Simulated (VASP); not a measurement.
Input and output of a VASP r²SCAN single-point calculation on GeSe (strained rocksalt)

INCAR

```
NELM = 120
ALGO = Normal
ISIF = 2
LCHARG = .FALSE.
IBRION = -1
NSW = 0
LASPH = .TRUE.
SIGMA = 0.02
LREAL = .FALSE.
ENCUT = 520
ISMEAR = -1
LWAVE = .FALSE.
NBANDS = 17
PREC = Accurate
METAGGA = R2SCAN
EDIFF = 1E-7
```

KPOINTS

```
KPOINTS created by Atomic Simulation Environment
0
Gamma
8 8 8
0 0 0
```

KPOINTS_OPT

```
special points
8
Reciprocal
0.0000000000 0.0000000000 0.0000000000 1
0.5000000000 0.0000000000 0.5000000000 1
0.6250000000 0.2500000000 0.6250000000 1
0.3750000000 0.3750000000 0.7500000000 1
0.5000000000 0.5000000000 0.5000000000 1
0.5000000000 0.2500000000 0.7500000000 1
-0.0213220000 0.0073240000 0.4949540000 1
-0.0278320000 -0.0215250000 -0.4947920000 1
```

POSCAR

```
Ge Se
 1.0000000000000000
     0.0000000000000000    2.8108905653999998    2.6984549428000002
     2.8108905653999998    0.0000000000000000    2.6984549428000002
     2.8108905653999998    2.8108905653999998    0.0000000000000000
 Ge  Se
   1   1
Cartesian
  0.0000000000000000  0.0000000000000000  0.0000000000000000
  2.8108905653999994  2.8108905653999994  2.6984549427999998
```

VASP ran with the recommended PBE PAW datasets (20 valence electrons in the cell).

Command

```
mpirun -np 1 vasp_std
```

OSZICAR

```
N       E                     dE             d eps       ncg     rms          rms(c)
DAV:   1     0.960227641302E+02    0.96023E+02   -0.10270E+04  2187   0.252E+03
DAV:   2    -0.168547030096E+02   -0.11288E+03   -0.10855E+03  2238   0.457E+02
DAV:   3    -0.307044783576E+02   -0.13850E+02   -0.13732E+02  2391   0.102E+02
DAV:   4    -0.310452404291E+02   -0.34076E+00   -0.34042E+00  2394   0.160E+01
DAV:   5    -0.310496040295E+02   -0.43636E-02   -0.43633E-02  2486   0.216E+00    0.372E+00
DAV:   6    -0.284092460364E+02    0.26404E+01   -0.49059E-01  2441   0.906E+00    0.257E+00
DAV:   7    -0.284130039739E+02   -0.37579E-02   -0.84095E-02  2587   0.267E+00    0.934E-01
DAV:   8    -0.284160481316E+02   -0.30442E-02   -0.49208E-03  2607   0.752E-01    0.241E-01
DAV:   9    -0.284165612458E+02   -0.51311E-03   -0.57636E-04  2452   0.188E-01    0.842E-02
DAV:  10    -0.284165589280E+02    0.23178E-05   -0.10503E-04  2847   0.180E-01    0.189E-02
DAV:  11    -0.284165642186E+02   -0.52905E-05   -0.12448E-05  2455   0.431E-02    0.133E-02
DAV:  12    -0.284165641545E+02    0.64076E-07   -0.60693E-06  2676   0.431E-02    0.745E-04
DAV:  13    -0.284165641242E+02    0.30290E-07   -0.20673E-07  1868   0.441E-03
   1 F= -.28416564E+02 E0= -.28416562E+02  d E =-.496931E-05
       N       E                     dE             ncg
DAV:   1     0.153596925791E+04   -0.54899E+04      296
DAV:   2     0.606683266209E+03   -0.92929E+03      312
DAV:   3     0.488145573130E+03   -0.11854E+03      323
DAV:   4     0.484610165831E+03   -0.35354E+01      362
DAV:   5     0.484564999020E+03   -0.45167E-01      360
DAV:   6     0.484564023109E+03   -0.97591E-03      348
DAV:   7     0.484563989078E+03   -0.34032E-04      376
DAV:   8     0.484563987607E+03   -0.14704E-05      324
DAV:   9     0.484563987542E+03   -0.65224E-07      320
```

From OUTCAR

```
k-points           NKPTS =     59   k-points in BZ     NKDIM =     59   number of bands    NBANDS=     17

   NELECT =      20.0000    total number of electrons

   dimension x,y,z NGX =    30 NGY =   30 NGZ =   30
   dimension x,y,z NGXF=    60 NGYF=   60 NGZF=   60

  energy-cutoff  :      520.00
  volume of cell :       42.64
      direct lattice vectors                 reciprocal lattice vectors
     0.000000000  2.810890565  2.698454943    -0.177879568  0.177879568  0.185291217
     2.810890565  0.000000000  2.698454943     0.177879568 -0.177879568  0.185291217
     2.810890565  2.810890565  0.000000000     0.177879568  0.177879568 -0.185291217

 k-points in reciprocal lattice and weights: KPOINTS created by Atomic Simulation Env
   0.00000000  0.00000000  0.00000000       0.002
   0.12500000 -0.00000000  0.00000000       0.016
   0.25000000 -0.00000000  0.00000000       0.016
   0.37500000 -0.00000000  0.00000000       0.016
   0.50000000 -0.00000000  0.00000000       0.008
   0.12500000  0.12500000  0.00000000       0.004
   0.25000000  0.12500000  0.00000000       0.016
   0.37500000  0.12500000  0.00000000       0.016
   ...

 E-fermi :   5.8623

 k-point     1 :       0.0000    0.0000    0.0000
  band No.  band energies     occupation
      1     -20.3831      2.00000
      2     -20.3751      2.00000
      3     -20.3727      2.00000
      4     -20.3661      2.00000
      5     -20.3661      2.00000
      6     -10.3943      2.00000
      7       0.2513      2.00000
      8       2.5067      2.00000
      9       3.0628      2.00000
     10       3.0628      2.00000
     11       9.5712      0.00000
     12       9.5712      0.00000
     13      10.8519      0.00000
     14      11.7854      0.00000
     15      11.7854      0.00000
     16      12.1676      0.00000
     17      14.0231      0.00000

 k-point     2 :       0.1250   -0.0000    0.0000
  band No.  band energies     occupation
      1     -20.3833      2.00000
      2     -20.3749      2.00000
      3     -20.3731      2.00000
      4     -20.3656      2.00000
      5     -20.3654      2.00000
      6     -10.2232      2.00000
      7      -0.7622      2.00000
      8       2.7175      2.00000
      9       3.0448      2.00000
     10       3.6240      2.00000
     11       8.7343      0.00000
     12       8.7831      0.00000
     13       9.8725      0.00000
     14      11.9471      0.00000
     15      12.2632      0.00000
     16      12.4743      0.00000
     17      15.2726      0.00000

 k-point     3 :       0.2500   -0.0000    0.0000
  band No.  band energies     occupation
      1     -20.3841      2.00000
      2     -20.3757      2.00000
      3     -20.3730      2.00000
      4     -20.3644      2.00000
      5     -20.3635      2.00000
      6      -9.7413      2.00000
      7      -2.4635      2.00000
      8       2.8828      2.00000
      9       3.0310      2.00000
     10       4.5324      2.00000
     11       7.4131      0.00000
     12       7.4689      0.00000
     13       8.3584      0.00000
     14      12.5758      0.00000
     15      13.5703      0.00000
     16      13.6154      0.00000
     17      17.9190      0.00000

 k-point     4 :       0.3750   -0.0000    0.0000
  band No.  band energies     occupation
      1     -20.3851      2.00000
      2     -20.3773      2.00000
      3     -20.3722      2.00000
      4     -20.3630      2.00000
      5     -20.3614      2.00000
      6      -9.0926      2.00000
      7      -3.9671      2.00000
      8       3.0680      2.00000
      9       3.0835      2.00000
     10       5.2250      2.00000
     11       6.4234      0.00000
     12       6.4351      0.00000
     13       7.0754      0.00000
     14      14.0923      0.00000
     15      15.4578      0.00000
     16      15.5771      0.00000
     17      18.8481      0.00000

 k-point     5 :       0.5000   -0.0000    0.0000
  band No.  band energies     occupation
      1     -20.3855      2.00000
      2     -20.3780      2.00000
      3     -20.3719      2.00000
      4     -20.3624      2.00000
      5     -20.3605      2.00000
      6      -8.7238      2.00000
      7      -4.6374      2.00000
      8       3.1036      2.00000
      9       3.1990      2.00000
     10       5.7239      1.99803
     11       6.0024      0.00182
     12       6.0513      0.00016
     13       6.3547      0.00000
     14      15.7641      0.00000
     15      17.0621      0.00000
     16      17.5981      0.00000
     17      17.8186      0.00000

 k-point     6 :       0.1250    0.1250    0.0000
  band No.  band energies     occupation
      1     -20.3825      2.00000
      2     -20.3756      2.00000
      3     -20.3744      2.00000
      4     -20.3648      2.00000
      5     -20.3648      2.00000
      6     -10.1479      2.00000
      7      -1.0289      2.00000
      8       2.6221      2.00000
      9       2.6221      2.00000
     10       4.2984      2.00000
     11       8.0481      0.00000
     12       9.6315      0.00000
     13       9.6315      0.00000
     14      11.0772      0.00000
     15      13.0730      0.00000
     16      13.0731      0.00000
     17      14.2996      0.00000

 k-point     7 :       0.2500    0.1250    0.0000
  band No.  band energies     occupation
      1     -20.3824      2.00000
      2     -20.3765      2.00000
      3     -20.3755      2.00000
      4     -20.3634      2.00000
      5     -20.3630      2.00000
      6      -9.7537      2.00000
      7      -2.1844      2.00000
      8       2.3219      2.00000
      9       2.4509      2.00000
     10       4.9458      2.00000
     11       6.9226      0.00000
     12       9.0264      0.00000
     13       9.1196      0.00000
     14      10.9507      0.00000
     15      14.2793      0.00000
     16      14.4488      0.00000
     17      15.8572      0.00000

 k-point     8 :       0.3750    0.1250    0.0000
  band No.  band energies     occupation
      1     -20.3832      2.00000
      2     -20.3785      2.00000
      3     -20.3744      2.00000
      4     -20.3621      2.00000
      5     -20.3610      2.00000
      6      -9.1447      2.00000
      7      -3.5530      2.00000
      8       2.2693      2.00000
      9       2.4315      2.00000
     10       4.2713      2.00000
     11       7.2105      0.00000
     12       7.9107      0.00000
     13       8.3816      0.00000
     14      11.8591      0.00000
     15      15.9388      0.00000
     16      16.4355      0.00000
     17      18.4426      0.00000

 k-point     9 :       0.5000    0.1250    0.0000
  band No.  band energies     occupation
      1     -20.3844      2.00000
      2     -20.3794      2.00000
      3     -20.3729      2.00000
      4     -20.3618      2.00000
      5     -20.3600      2.00000
      6      -8.6591      2.00000
      7      -4.4103      2.00000
      8       2.1098      2.00000
      9       2.5036      2.00000
     10       4.0251      2.00000
     11       6.9840      0.00000
     12       7.0086      0.00000
     13       8.6277      0.00000
     14      13.6432      0.00000
     15      16.6045      0.00000
     16      17.7643      0.00000
     17      18.2541      0.00000

 k-point    10 :      -0.3750    0.1250    0.0000
  band No.  band energies     occupation
      1     -20.3850      2.00000
      2     -20.3786      2.00000
      3     -20.3717      2.00000
      4     -20.3628      2.00000
      5     -20.3609      2.00000
      6      -8.8273      2.00000
      7      -4.0940      2.00000
      8       1.6356      2.00000
      9       2.9564      2.00000
     10       4.5276      2.00000
     11       6.4492      0.00000
     12       6.4980      0.00000
     13       9.4959      0.00000
     14      14.0814      0.00000
     15      15.2859      0.00000
     16      16.3124      0.00000
     17      18.4031      0.00000

 k-point    11 :      -0.2500    0.1250    0.0000
  band No.  band energies     occupation
      1     -20.3849      2.00000
      2     -20.3767      2.00000
      3     -20.3713      2.00000
      4     -20.3644      2.00000
      5     -20.3628      2.00000
      6      -9.4328      2.00000
      7      -2.8644      2.00000
      8       1.4467      2.00000
      9       3.3637      2.00000
     10       5.1318      2.00000
     11       6.3045      0.00000
     12       6.5147      0.00000
     13      10.3610      0.00000
     14      12.6020      0.00000
     15      13.4047      0.00000
     16      16.1921      0.00000
     17      17.9857      0.00000

 ...

  Total        0.0526921      0.0526921      2.2094712      0.0000000     -0.0000000      0.0000000
  in kB        1.9798075      1.9798075     83.0167799      0.0000000     -0.0000000      0.0000000
  external PRESSURE =      28.9921316 kB  Pullay stress =       0.0000000 kB

 POSITION                                       TOTAL-FORCE (eV/Angst)
 -----------------------------------------------------------------------------------
      0.00000      0.00000      0.00000         0.000000      0.000000      0.000000
      2.81089      2.81089      2.69845         0.000000      0.000000     -0.000000
 -----------------------------------------------------------------------------------
    total drift:                               -0.000000      0.000000      0.000000

  FREE ENERGIE OF THE ION-ELECTRON SYSTEM (eV)
  ---------------------------------------------------
  free  energy   TOTEN  =       -28.4165641242 eV

  energy  without entropy=      -28.4165591549  energy(sigma->0) =      -28.41656164
```

The gap between bands v and c is 0.05 eV. The least direct gap is 0.14 eV. The pressure is 2.9 GPa.

Band v is the last that the valence electrons fill when counted band by band, and c is the next.

The run took about 2.2 min on one core of a shared host (Intel Xeon Platinum 8488C) and held 0.2 GiB at most.
